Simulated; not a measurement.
Method: DFT PBE, scalar-relativistic, plane waves, PAW. All cells share a 420 eV cutoff and Γ-centred k meshes spaced about 0.3 Å⁻¹ or finer (0.25 for metals, 2π included). No spin polarisation.

Temperature and zero-point effects are left out.

Two relaxed structures of TePbS₄:

A.

```
Te Pb S
1.0
     7.27842   -1.92728    0.00000
     7.27842    1.92728    0.00000
    -2.82274    0.00000    5.97745
Te Pb S
1 1 4
Direct
  0.50000 0.50000 0.50000
  0.00000 0.00000 0.00000
  0.38171 0.38171 0.05675
  0.88109 0.88109 0.54729
  0.61829 0.61829 0.94325
  0.11891 0.11891 0.45271
```

B.

```
Te Pb S
1.0
     5.23467    0.00000    0.00000
    -2.61734    4.53336    0.00000
     0.00000    0.00000    9.65283
Te Pb S
1 1 4
Direct
  0.00000 0.00000 0.50000
  0.66667 0.33333 0.50000
  0.33333 0.66667 0.09844
  0.33333 0.66667 0.90156
  0.00000 0.00000 0.09855
  0.00000 0.00000 0.90145
```

Problem. Which would you expect to be lower, and how large is the difference?

Solution. A is lower, by 46 meV/atom. A has space group C2/m (No. 12), 27.9 Å³/atom and no gap on its mesh; B has space group P-6m2 (No. 187), 38.2 Å³/atom and a gap of 0.04 eV. The shortest distance is 2.69 Å (Te–S) in A and 1.90 Å (S–S) in B. B holds S–S pairs (shortest 1.90 Å); in A the shortest S–S distance is 3.77 Å. Even the lower one lies +0.07 eV/atom against the reference forms of the elements (uncorrected), so neither is stable at this level. In A, Te has 6 S at 2.69–2.70 Å; around Pb lie 6 S at 2.72–2.74 Å; around S on its first site lie 1 Te at 2.69 Å and 2 Pb at 2.72 Å; 1 more site not described. In B, Te has 3 Pb at 3.02 Å; around Pb lie 3 Te at 3.02 Å; S on its first site is surrounded by 1 S at 1.90 Å; 1 more site not described. Both come from trial cells of a structure search, whose lowest cell (Amm2, 26.3 Å³/atom) lies 11 meV/atom below the lower of the two.

No dispersion correction is applied, so the spacing and binding between layers, chains or molecules are poorly described (C2/m, P-6m2), and this can change margins and order among such cells. These runs have no spin–orbit coupling, which can matter for Pb and Te. The zero gap of C2/m may come from the functional, which often closes small gaps. Small gaps are read on the mesh alone, and bands can cross between its points. Cells relaxed within their symmetry can be saddle points. Some candidate types were left out of the draw beforehand, so a known form may be missing.

Run times: 3 of the runs behind this (PBE cell relaxation; inputs of 6 atoms) took 86 s to 4.9 min of wall time each, on one thread of AMD EPYC 7R43 (Zen 3). Launch command: `dft run input.yaml --threads 1 --pin off --max-ram 2560MiB --backend cpu --events-out ev --progress --plain --runs-dir out`. The hosts were shared, and the program was a development build.
